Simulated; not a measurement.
Band gaps on a Γ-centred 6×6×6 mesh, computed with r²SCAN (all-electron LAPW, point nucleus), no spin polarisation, no spin–orbit coupling.

Question: Which crystal has a gap of 5.80 eV, direct?
A. KBr (rock salt, a = 6.700 Å)
B. CsCl (CsCl, a = 4.200 Å)
C. LiH (rock salt, a = 4.020 Å)
D. CuI (zinc blende, a = 6.090 Å)
E. BN (zinc blende, a = 3.630 Å)
F. PbSe (rock salt, a = 6.210 Å)

Answer: B. CsCl 5.80 eV, direct; CuI 1.57 eV, direct; KBr 4.95 eV, direct; LiH 3.64 eV, direct; BN 4.97 eV, indirect; PbSe 0.72 eV, direct.

A gap read on the mesh is an upper bound of this method's gap, since the mesh can miss a band edge. Spin–orbit coupling is left out; with heavy elements it can shift the gap and split levels by tenths of an eV. Semilocal functionals give gaps that mostly lie well below measured ones.
